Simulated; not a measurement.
Gap and volume across the zincblende alloy of GaN and AlN

Calculated with an electronic-structure code (density functional theory, PAW, plane waves); no spin–orbit coupling unless a column names it. Quasirandom supercells of 64 atoms; x is the share of AlN. The table shows one arrangement for each x. Volume and atoms (shape held) relaxed with PBEsol at the single k point (¼, ¼, ¼) without its symmetry partners; gaps are single points at Γ of the supercell, onto which other points of the small cell's zone fold.

```json
{"x": "0.188", "volume per atom (Å³)": "11.20", "HSE06 gap (eV)": "3.45"}
{"x": "0.375", "volume per atom (Å³)": "11.03", "HSE06 gap (eV)": "3.85"}
{"x": "0.500", "volume per atom (Å³)": "10.92", "HSE06 gap (eV)": "4.15"}
{"x": "0.625", "volume per atom (Å³)": "10.81", "HSE06 gap (eV)": "4.46"}
```

Replacing Ga with Al widens the gap from 3.45 to 4.46 eV while the volume per atom falls from 11.20 to 10.81 Å³, both without a reversal. The contraction is nearly linear in x and reflects the shorter Al–N bond. The wider gap has a mainly chemical origin: the Ga 4s level, poorly screened by the filled 3d shell, lies below Al 3s, so Al raises the cation-s-derived conduction states at the zone centre. Losing the repulsion between Ga 3d and N 2p also lowers the valence edge. Compression acts in the same direction, but is probably the smaller contribution given the modest volume change.

The gap rises slightly faster towards the Al-rich end, the usual sense of bowing, though the curvature is weak enough that local arrangement could alter it. Zincblende GaN is direct and zincblende AlN indirect, with its conduction minimum at X; the smooth rise in the gap therefore doesn't establish that the alloy stays direct over this range, nor does it locate the crossover.

Timing: 15 of the runs behind this (inputs of 64 atoms) needed 3.5 s to 4 min of wall time each (median 28 s), on 2 to 8 threads of AMD EPYC 7R13 or Arm Neoverse V2 (where recorded), plus one NVIDIA GB200 or GB300 or H100 GPU for 7 of the runs. Some hosts were shared, and the program was a development build.
